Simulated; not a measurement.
## Run, Sr$_{2}$CoMoO$_{6}$

The input, for the program (plane waves, PAW):

```yaml
crystal:
  lattice:
    - [0.0, 3.91152, 3.91152]
    - [3.91152, 0.0, 3.91152]
    - [3.91152, 3.91152, 0.0]
  atoms:
    - { symbol: O, position: [0.7386, 0.2614, 0.2614] }
    - { symbol: O, position: [0.2614, 0.7386, 0.2614] }
    - { symbol: O, position: [0.2614, 0.7386, 0.7386] }
    - { symbol: O, position: [0.7386, 0.2614, 0.7386] }
    - { symbol: O, position: [0.2614, 0.2614, 0.7386] }
    - { symbol: O, position: [0.7386, 0.7386, 0.2614] }
    - { symbol: Sr, position: [0.25, 0.25, 0.25] }
    - { symbol: Sr, position: [0.75, 0.75, 0.75] }
    - { symbol: Mo, position: [0.5, 0.5, 0.5] }
    - { symbol: Co, position: [0.0, 0.0, 0.0] }
  symmetry: { tolerance: 0.0003 }
kpoints:
  mp_grid: { grid: [8, 8, 8], shift: [0, 0, 0] }
  band_path:
    path:
      - [0.0, 0.0, 0.0]
      - [0.5, 0.0, 0.5]
      - [0.625, 0.25, 0.625]
      - [0.375, 0.375, 0.75]
      - [0.0, 0.0, 0.0]
      - [0.5, 0.5, 0.5]
      - [0.5, 0.25, 0.75]
      - [0.5, 0.0, 0.5]
    npoints: 8
magnetization:
  spin_polarized: false
scf:
  occupations: { method: fermi_dirac }
  lower_state_search: "off"
  max_iter: 200
hamiltonian:
  pseudopotentials: { kind: paw }
  xc: pbe
basis:
  ecutwfc: 420
  fft_grid_basis: typed
output:
  forces: true
  stress: true
  eigenvalues: true
  bader: true
  populations: true
  elf: true
  write_potential: true
  volumetric_format: npy
  dos:
    e_range: [-12, 8]
    de: 0.05
    projected: { site_lists: { Co: [Co], Mo: [Mo], O: [O], Sr: [Sr] } }
checkpoint:
  read: saved_state
```

The run starts from an earlier solution of this cell. 

Parts of the output:

```
Pseudopotentials: kind: paw
Pseudopotential: O, paw, valence charge 6, recommended cutoff 420 eV (normal), O.paw
Pseudopotential: Sr, paw, valence charge 10, recommended cutoff 420 eV (normal), Sr.paw
Pseudopotential: Mo, paw, valence charge 14, recommended cutoff 420 eV (normal), Mo.paw
Pseudopotential: Co, paw, valence charge 17, recommended cutoff 420 eV (normal), Co.paw
Functional definition: PBE
  exchange = pbe_x(kappa = kappa, mu = beta*pi^2/3)
  correlation = pbe_c(beta = beta)
Crystal: 10 atoms, lattice volume = 119.692 Å³
Basis set: ecut = 420 eV, 2277 PW (Γ), exchange–correlation on 80×80×80 points (8 copies of the dense FFT grid, shifted against one another)
Bands: 54, of which v1, the nominal top of the filled ones, is band 44 counted from 1 (43 counted from 0)
Symmetry: 48 space group operations
Space group: Fm-3m (ITA 225), of the structure as read, at distance tolerance 1.5e-3 Å
k-points: 29 of 512
Initial density: read from a saved state, or passed on in memory by an earlier SCF of this step, an earlier step, the calling program or the single point that the run made first
Functional: x = pbe(κ = 0.804, μ = 0.2195), c = pbe(β = 0.0667)
SCF iter   1: F=—  Δρ=1.00e-3  dr2=4.51e-4
SCF iter   2: F=—  Δρ=4.84e-4  dr2=8.95e-5
SCF iter   3: F=—  Δρ=9.43e-5  dr2=8.11e-6
SCF iter   4: F=—  Δρ=3.84e-5  dr2=2.60e-6
SCF iter   5: F=—  Δρ=9.61e-6  dr2=2.34e-7
SCF iter   6: F=-20581.7810 eV  Δρ=2.52e-6  dr2=1.13e-8
Free energy (F): -20581.7810 eV
Harris-Foulkes:  -20581.7810 eV  (|F-HF|=4.68e-9)
Internal energy: -20581.6710 eV  (E = F + TS)
E sigma→0 (E₀):  -20581.7260 eV
Entropy (-TS):   -0.1100 eV (-10.996 meV/atom)
Fermi energy:    12.6437 eV
--- Per-component energies (eV) ---
  E_band       = -557.0393
  E_kinetic    = 2438.3986
  E_local      = -8123.9941  (includes V_loc(G=0)·N_el)
  E_nonlocal   = 1291.7366
  E_hartree    = 3044.5457
  E_xc         = -1134.2228
  E_vxc        = -1326.4652  (∫ρ·V_xc dr)
  E_paw        = -11053.2286  (= ΣΔE_a)
  E_vpaw       = -925.8180  (= ΣTr[D̂ρ^β])
  E_aug_tail   = 0.0151  (compensation charges beyond the density's cutoff)
  E_ewald      = -7044.9215
  E_smearing   = -0.1100  (= −TS)
--- Forces (eV/Å), atoms counted from 1 ---
  atom   1  O     -2.5371     0.0000     0.0000
  atom   2  O      0.0000    -2.5371     0.0000
  atom   3  O      2.5371     0.0000     0.0000
  atom   4  O      0.0000     2.5371     0.0000
  atom   5  O      0.0000     0.0000    -2.5371
  atom   6  O      0.0000     0.0000     2.5371
  atom   7  Sr     0.0000     0.0000     0.0000
  atom   8  Sr     0.0000     0.0000     0.0000
  atom   9  Mo     0.0000     0.0000     0.0000
  atom  10  Co     0.0000     0.0000     0.0000
--- Stress (GPa, compression-positive) ---
        7.5156       0.0000       0.0000
        0.0000       7.5156       0.0000
        0.0000       0.0000       7.5156
  P = ⅓ Tr σ = 7.5156 GPa (75.156 kbar)
```

Total energies depend on the potentials used, so only differences within one code and one set of settings carry meaning.

Origin: a known structure type with other elements, at an estimated volume, so it need not be a known compound. Caveats: no spin polarisation, so a magnetic state may lie lower; atoms or cell far from equilibrium.

The run behind this (10 atoms in its input) took 1.8 min of wall time on one thread (processor not recorded). The program was a development build.
